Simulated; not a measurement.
input.yaml

```yaml
crystal:
  lattice:
    - [1.631482798, -5.4240945981, 0.0]
    - [1.631482798, 5.4240945981, 0.0]
    - [0.0, 0.0, 4.4854424775]
  atoms:
    - { symbol: P, position: [0.0955109139, 0.9044890861, 0.9118095334] }
    - { symbol: P, position: [0.5955109139, 0.4044890861, 0.5881904666] }
    - { symbol: P, position: [0.9044890861, 0.0955109139, 0.0881904666] }
    - { symbol: P, position: [0.4044890861, 0.5955109139, 0.4118095334] }
hamiltonian:
  xc: r2scan
  pseudopotentials:
    kind: paw
    paw:
      P: "pseudopotentials/P.paw"
basis:
  ecutwfc: 500
  fft_grid_basis: typed
kpoints:
  mp_grid: { grid: [9, 9, 7], shift: [0, 0, 0] }
magnetization:
  spin_polarized: false
scf:
  occupations: { method: fermi_dirac, width: 0.05 }
output:
  stress: true
```

Terminal output

```
Engine: dft, x86_64-unknown-linux-gnu
Pseudopotentials: kind: paw
Pseudopotential: P, paw, valence charge 5, recommended cutoff 500 eV (meta_gga) 
Functional definition: r2SCAN
  parameter k0 = 0.174
  parameter k1 = 0.065
  parameter a1 = 4.9479
  exchange = r2scan_x(k0 = k0, k1 = k1, a1 = a1)
  correlation = r2scan_c
Crystal: 4 atoms, lattice volume = 79.386 Å³
Basis set: ecut = 500 eV, 1999 PW (Γ), exchange–correlation on 180×180×144 points (64 copies of the dense FFT grid, shifted against one another)
Bands: 14, of which v1, the nominal top of the filled ones, is band 10 counted from 1 (9 counted from 0)
Symmetry: 8 space group operations
Space group: Cmce (ITA 64), of the structure as read, at distance tolerance 4.3e-5 Å
k-points: 100 of 567
Non-local potential: P, projectors of the file, l = 0: 2, l = 1: 2, l = 2: 2
PAW form: soft (Blöchl's): semilocal exchange-correlation on the pseudo side does not see the compensation charge
PAW frozen core: P, regenerated for the run's functional (the file was generated under x = pbe(κ = 0.804, μ = 0.2195149727645171), c = pbe(β = 0.06672455060314922))
PAW one-centre angular grid: P, 302 points (default); XC on 160 Gauss nodes
Initial density: superposition of atomic densities (neutral atoms: chi_scale 0, normalization atom), corrected by the library's trained network
Initial wavefunctions: pseudopotential atomic-orbital guess
Functional: x = r2scan, c = r2scan; τ floored in thin density (d = 2e-4 eV/Å³)
SCF iter   1: F=—  HF=-3036.588177 eV  |F-HF|=—  |Δ(HF+E_count)|=         —  Δρ=4.60e-3  dr2=1.85e-2  dr2_τ=3.83e-2  ethr=1.77e-3  ⟨swp⟩=7.7  Hψ=10655  notcnv=0
SCF iter   2: F=—  HF=-3036.624205 eV  |F-HF|=—  |Δ(HF+E_count)|=   3.60e-2  Δρ=2.35e-3  dr2=3.37e-3  dr2_τ=1.25e-4  ethr=9.27e-5  ⟨swp⟩=3.0  Hψ=3854  notcnv=0
SCF iter   3: F=—  HF=-3036.624167 eV  |F-HF|=—  |Δ(HF+E_count)|=   3.80e-5  Δρ=1.11e-3  dr2=7.81e-4  dr2_τ=2.14e-5  ethr=1.68e-5  ⟨swp⟩=2.0  Hψ=2138  notcnv=0
SCF iter   4: F=—  HF=-3036.624171 eV  |F-HF|=—  |Δ(HF+E_count)|=   4.22e-6  Δρ=2.39e-4  dr2=3.68e-5  dr2_τ=1.67e-6  ethr=3.91e-6  ⟨swp⟩=2.0  Hψ=2098  notcnv=0
SCF iter   5: F=—  HF=-3036.624189 eV  |F-HF|=—  |Δ(HF+E_count)|=   1.81e-5  Δρ=5.35e-5  dr2=1.71e-6  dr2_τ=6.61e-8  ethr=1.84e-7  ⟨swp⟩=2.8  Hψ=2898  notcnv=0
SCF iter   6: F=-3036.624190 eV  HF=-3036.624190 eV  |F-HF|=2.76e-8  |Δ(HF+E_count)|=   9.80e-7  Δρ=8.07e-6  dr2=3.90e-8  dr2_τ=1.33e-9  ethr=5.00e-10  ⟨swp⟩=4.1  Hψ=6914  notcnv=0
SCF 1 converged in 6 iterations: F = -3036.624190 eV  dr2 = 3.90e-8
SCF converged after 6 iterations
Free energy (F): -3036.624190 eV
Harris-Foulkes:  -3036.624190 eV  (|F-HF|=2.76e-8)
Internal energy: -3036.623995 eV  (E = F + TS)
E sigma→0 (E₀):  -3036.624093 eV
Entropy (-TS):   -0.000195 eV (-0.049 meV/atom)
Fermi energy:    7.265012 eV
--- Per-component energies (eV) ---
  E_band       = -2.887246
  E_kinetic    = 282.553207
  E_local      = -334.298584  (includes V_loc(G=0)·N_el)
  E_nonlocal   = 133.629950
  E_hartree    = 97.924787
  E_xc         = -233.893012
  E_vxc        = -261.271325  (∫ρ·V_xc dr)
  E_paw        = -2303.191760  (= ΣΔE_a)
  E_vpaw       = -31.448680  (= ΣTr[D̂ρ^β])
  E_aug_tail   = 0.000002  (compensation charges beyond the density's cutoff)
  E_vtau       = 12.100888  (kinetic-family band-sum trace: ∫τ·v_τ [+ j·A + Jᵃ·Aᵃ] dr)
  E_ewald      = -678.985216
  E_core_change = -0.363369  (= ΣΔE_core)
  E_smearing   = -0.000195  (= −TS)
  E_closure    = -0.000000  (closes the sum)
  Σ components = -3036.624190   (vs F -3036.624190, Δ=0.00e0)
--- Stress (GPa, compression-positive) ---
        3.885529      -0.000000       0.000000
       -0.000000       2.965235      -0.000000
        0.000000      -0.000000       3.214564
  P = ⅓ Tr σ = 3.3551 GPa (33.551 kbar)
```

Time and hardware: the r2SCAN equation of state behind this (4 atoms in its input) took 25 s of wall time on one thread (processor not recorded). The program was a development build.
